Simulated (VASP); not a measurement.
# MgO in VASP: relaxation of the atoms with PBE

Aim: the relaxation of the atoms of MgO with PBE.

Everything below comes from runs of VASP 6.6.1. Logs are shortened: lines on timing, memory, paths and dates and some standing lists are left out, and cuts for length are marked.

## Step 1: Starting point

The cell holds a slab with vacuum, 10 atoms: a = 2.567 Å, b = 2.567 Å, c = 22.260 Å, α = 90.00°, β = 90.00°, γ = 90.00°.

The cell was built by a generator and needn't be a form met in nature.

## Step 2: Relaxation of the atoms, PBE

The input, INCAR:

```
ALGO = Normal ; EDIFF = 1E-6
EDIFFG = -0.01 ; ENCUT = 520
GGA = PE ; IBRION = 2
ISIF = 2 ; ISMEAR = 1
KPAR = 4 ; LASPH = True
LCHARG = False ; LREAL = False
LWAVE = False ; NELM = 80
NSW = 60 ; PREC = Accurate
SIGMA = 0.2
```

The input, KPOINTS:

```
k-points
0
Gamma
  14 14 1
```

The input, POSCAR:

```
MgO
1.0
    2.5666536938      0.0000000000      0.0000000000
    0.0000000000      2.5666536938      0.0000000000
    0.0000000000      0.0000000000     22.2600000000
Mg O
5 5
Direct
    0.0000000000      0.0000000000      0.3369272237
    0.5000000000      0.5000000000      0.4184590401
    0.0000000000      0.0000000000      0.4999908564
    0.5000000000      0.5000000000      0.5815226728
    0.0000000000      0.0000000000      0.6630544891
    0.5000000000      0.5000000000      0.3369272237
    1.0000000000      1.0000000000      0.4184590401
    0.5000000000      0.5000000000      0.4999908564
    1.0000000000      1.0000000000      0.5815226728
    0.5000000000      0.5000000000      0.6630544891
```

Potentials or basis: VASP PAW PBE potentials, release 64 (Mg, O).

On the command line:

```bash
$ cat potpaw_PBE.64/Mg/POTCAR potpaw_PBE.64/O/POTCAR > POTCAR
$ mpirun -np 4 vasp_std > vasp.out
```

OUTCAR:

```text
EDIFF = 1E-6
   EDIFFG = -0.01
   ENCUT = 520
   GGA = PE
   IBRION = 2
   ISIF = 2
   ISMEAR = 1
   LASPH = True
   LREAL = False
   NELM = 80
   NSW = 60
   PREC = Accurate

 ion  position               nearest neighbor table
   1  0.000  0.000  0.337-   6 1.81   6 1.81   6 1.81   6 1.81   7 1.81   2 2.57   2 2.57   2 2.57
                             2 2.57   3 3.63
   2  0.500  0.500  0.418-   8 1.81   7 1.81   7 1.81   7 1.81   7 1.81   6 1.81   3 2.57   3 2.57
                             3 2.57   3 2.57   1 2.57   1 2.57   1 2.57   1 2.57   4 3.63
   3  0.000  0.000  0.500-   7 1.81   8 1.81   8 1.81   8 1.81   8 1.81   9 1.81   2 2.57   2 2.57
                             2 2.57   2 2.57   4 2.57   4 2.57   4 2.57   4 2.57   1 3.63   5 3.63
   4  0.500  0.500  0.582-  10 1.81   9 1.81   9 1.81   9 1.81   9 1.81   8 1.81   5 2.57   5 2.57
                             5 2.57   5 2.57   3 2.57   3 2.57   3 2.57   3 2.57   2 3.63
   5  0.000  0.000  0.663-   9 1.81  10 1.81  10 1.81  10 1.81  10 1.81   4 2.57   4 2.57   4 2.57
                             4 2.57   3 3.63
   6  0.500  0.500  0.337-   1 1.81   1 1.81   1 1.81   1 1.81   2 1.81
   7  0.000  0.000  0.418-   3 1.81   2 1.81   2 1.81   2 1.81   2 1.81   1 1.81
   8  0.500  0.500  0.500-   2 1.81   3 1.81   3 1.81   3 1.81   3 1.81   4 1.81
   9  0.000  0.000  0.582-   5 1.81   4 1.81   4 1.81   4 1.81   4 1.81   3 1.81
  10  0.500  0.500  0.663-   4 1.81   5 1.81   5 1.81   5 1.81   5 1.81

  LATTYP: Found a simple tetragonal cell.
 ALAT       =     2.5666536938
 C/A-ratio  =     8.6727711081

  Lattice vectors:

 A1 = (   2.5666536938,   0.0000000000,   0.0000000000)
 A2 = (   0.0000000000,   2.5666536938,   0.0000000000)
 A3 = (   0.0000000000,   0.0000000000,  22.2600000000)

Analysis of symmetry for initial positions (statically):
=====================================================================
 Subroutine PRICEL returns:
 Original cell was already a primitive cell.

 Routine SETGRP: Setting up the symmetry group for a
 simple tetragonal supercell.

 Subroutine GETGRP returns: Found 16 space group operations
 (whereof  8 operations were pure point group operations)
 out of a pool of 16 trial point group operations.

The static configuration has the point symmetry C_4v.
 The point group associated with its full space group is D_4h.

Analysis of symmetry for dynamics (positions and initial velocities):
=====================================================================
 Subroutine PRICEL returns:
 Original cell was already a primitive cell.

 Routine SETGRP: Setting up the symmetry group for a
 simple tetragonal supercell.

[... 147 lines left out ...]
   LHFCALC =     F    Hartree Fock is set to
   AEXX    =    0.0000 exact exchange contribution
   IVDW    =     0    specifies the selected vdW correction
   LEPSILON=     F    determine dielectric tensor
   LRPA    =     F    only Hartree local field effects (RPA)
 conjugate gradient relaxation of ions
 non-spin polarized calculation
 Methfessel and Paxton  Order N= 1 SIGMA  =   0.20
  energy-cutoff  :      520.00
  volume of cell :      146.64
 maximum number of plane-waves:      3986
 NGX is ok and might be reduce to    20
   NGX =  9   NGY =  9   NGZ = 83

--------------------------------------- Ionic step        1  -------------------------------------------

 number of electron      40.0000030 magnetization

 Free energy of the ion-electron system (eV)
  ---------------------------------------------------
  ext. energy  EPLUGINS =         0.00000000
  ---------------------------------------------------
  free energy    TOTEN  =       -46.38778449 eV

  energy without entropy =      -46.39074583  energy(sigma->0) =      -46.38877160

------------------------ aborting loop because EDIFF is reached ----------------------------------------

  FORCE on cell =-STRESS in cart. coord.  units (eV):
  Direction    XX          YY          ZZ          XY          YZ          ZX
  --------------------------------------------------------------------------------------
  -------------------------------------------------------------------------------------
  Total       67.4015068     67.4015068     57.2120704      0.0000000      0.0000000      0.0000000
  in kB      736.4113560    736.4113560    625.0842208      0.0000000      0.0000000      0.0000000
  external PRESSURE =     699.3023109 kB  Pullay stress =       0.0000000 kB
[... 113 lines left out ...]
  FREE ENERGIE OF THE ION-ELECTRON SYSTEM (eV)
  ---------------------------------------------------
  free  energy   TOTEN  =       -48.8194607640 eV

  energy  without entropy=      -48.8249589101  energy(sigma->0) =      -48.82129348

[... ionic steps 4 to 26 ...]

--------------------------------------- Ionic step       27  -------------------------------------------

 number of electron      40.0000030 magnetization

------------------------ aborting loop because EDIFF is reached ----------------------------------------
[... 83 lines left out ...]
--------------------------------------- Ionic step       29  -------------------------------------------

 number of electron      40.0000030 magnetization

 Free energy of the ion-electron system (eV)
  ---------------------------------------------------
  ext. energy  EPLUGINS =         0.00000000
  ---------------------------------------------------
  free energy    TOTEN  =       -51.99733964 eV

  energy without entropy =      -52.00331857  energy(sigma->0) =      -51.99933262

 E-fermi :   0.2869     XC(G=0):  -7.0596

 val. band max:        0.1988188624   @ k =   0.0000   0.0000   0.0000
 cond. band min:       3.8575695096   @ k =   0.0000   0.0000   0.0000
 fundamental gap:      3.6587506472
 Fermi energy:         0.2869093453

 k-point     1 :       0.0000    0.0000    0.0000
  band No.  band energies     occupation
      1     -18.0326      2.00000
      2     -17.7678      2.00000
      3     -17.3866      2.00000
      4     -17.0724      2.00000
      5     -16.9882      2.00000
      6      -4.9439      2.00000
[... 685 lines left out ...]
     25       9.3983      0.00000
     26       9.8705      0.00000

 [... further k-points ...]

------------------------ aborting loop because EDIFF is reached ----------------------------------------

  FORCE on cell =-STRESS in cart. coord.  units (eV):
  Direction    XX          YY          ZZ          XY          YZ          ZX
  --------------------------------------------------------------------------------------
  -------------------------------------------------------------------------------------
  Total       56.7455611     56.7455611     -0.1096499      0.0000000      0.0000000      0.0000000
  in kB      619.9872610    619.9872610     -1.1980058      0.0000000      0.0000000      0.0000000
  external PRESSURE =     412.9255054 kB  Pullay stress =       0.0000000 kB
[... 25 lines left out ...]
  FREE ENERGIE OF THE ION-ELECTRON SYSTEM (eV)
  ---------------------------------------------------
  free  energy   TOTEN  =       -51.9973396370 eV

  energy  without entropy=      -52.0033185721  energy(sigma->0) =      -51.99933262

 reached required accuracy - stopping structural energy minimisation
```

CONTCAR:

```text
MgO
   1.00000000000000
     2.5666536938000002    0.0000000000000000    0.0000000000000000
     0.0000000000000000    2.5666536938000002    0.0000000000000000
     0.0000000000000000    0.0000000000000000   22.2600000000000016
  Mg              O
     5     5
Direct
     0.0000000000000000    0.0000000000000000    0.2796253987255088
     0.5000000000000000    0.5000000000000000    0.3890061891000881
     0.0000000000000000    0.0000000000000000    0.4999908563999966
     0.5000000000000000    0.5000000000000000    0.6109755237999069
     0.0000000000000000    0.0000000000000000    0.7203563140744915
     0.5000000000000000    0.5000000000000000    0.2777683688842806
     0.0000000000000000    0.0000000000000000    0.3891434847723412
     0.5000000000000000    0.5000000000000000    0.4999908563999966
     0.0000000000000000    0.0000000000000000    0.6108382281276540
     0.5000000000000000    0.5000000000000000    0.7222133439157198

  0.00000000E+00  0.00000000E+00  0.00000000E+00
  0.00000000E+00  0.00000000E+00  0.00000000E+00
  0.00000000E+00  0.00000000E+00  0.00000000E+00
  0.00000000E+00  0.00000000E+00  0.00000000E+00
  0.00000000E+00  0.00000000E+00  0.00000000E+00
  0.00000000E+00  0.00000000E+00  0.00000000E+00
  0.00000000E+00  0.00000000E+00  0.00000000E+00
  0.00000000E+00  0.00000000E+00  0.00000000E+00
  0.00000000E+00  0.00000000E+00  0.00000000E+00
  0.00000000E+00  0.00000000E+00  0.00000000E+00
```

It took 11 min on 4 MPI ranks of Intel Xeon Platinum 8375C at 2.90GHz (Ice Lake), shared host; peak memory 0.32 GiB.

Results:

* Free energy: -51.9973 eV
* Energy gained by relaxing: 561.0 meV/atom
* Ionic steps: 29
* Largest force after relaxing: 0.008 eV/Å
* Band gap on the k mesh: 3.66 eV, direct

Forces on the atoms (eV/Å):
```
Mg   0.000  0.000  0.005
Mg   0.000  0.000 -0.001
Mg   0.000  0.000  0.000
Mg   0.000  0.000  0.001
Mg   0.000  0.000 -0.005
O    0.000  0.000 -0.008
O    0.000  0.000  0.003
O    0.000  0.000  0.000
O    0.000  0.000 -0.003
O    0.000  0.000  0.008
```

Step by step:
```csv
step,energy change (eV),largest force (eV/Å),pressure (GPa)
1,0.0000,4.2198,69.93
2,-1.9368,2.5535,62.30
3,-2.4317,3.2310,59.61
4,-2.7779,3.8365,56.45
5,-4.3454,1.8107,50.45
6,-5.0772,0.7921,46.88
7,-5.5356,0.4438,43.17
8,-5.5487,0.4513,42.87
9,-5.5564,0.4621,42.49
10,-5.5566,0.4653,42.41
11,-5.5822,0.1695,42.24
12,-5.5859,0.1863,42.14
13,-5.5861,0.2061,42.12
14,-5.5953,0.1634,41.98
15,-5.6054,0.0782,41.70
16,-5.6054,0.0903,41.68
17,-5.6069,0.0526,41.61
18,-5.6070,0.0288,41.63
19,-5.6070,0.0258,41.62
20,-5.6072,0.0208,41.61
21,-5.6077,0.0328,41.56
22,-5.6082,0.0621,41.47
23,-5.6083,0.0602,41.46
24,-5.6086,0.0540,41.45
25,-5.6090,0.0398,41.41
26,-5.6095,0.0132,41.35
27,-5.6095,0.0205,41.32
28,-5.6095,0.0118,41.31
29,-5.6096,0.0082,41.29
```

Final structure:
```yaml
crystal:
  lattice:
    - [2.56665, 0.00000, 0.00000]
    - [0.00000, 2.56665, 0.00000]
    - [0.00000, 0.00000, 22.26000]
  atoms:
    - { symbol: Mg, position: [0.00000, 0.00000, 0.27963] }
    - { symbol: Mg, position: [0.50000, 0.50000, 0.38901] }
    - { symbol: Mg, position: [0.00000, 0.00000, 0.49999] }
    - { symbol: Mg, position: [0.50000, 0.50000, 0.61098] }
    - { symbol: Mg, position: [0.00000, 0.00000, 0.72036] }
    - { symbol: O, position: [0.50000, 0.50000, 0.27777] }
    - { symbol: O, position: [0.00000, 0.00000, 0.38914] }
    - { symbol: O, position: [0.50000, 0.50000, 0.49999] }
    - { symbol: O, position: [0.00000, 0.00000, 0.61084] }
    - { symbol: O, position: [0.50000, 0.50000, 0.72221] }
```

A hybrid or GW would open this gap; PBE tends to underestimate it.
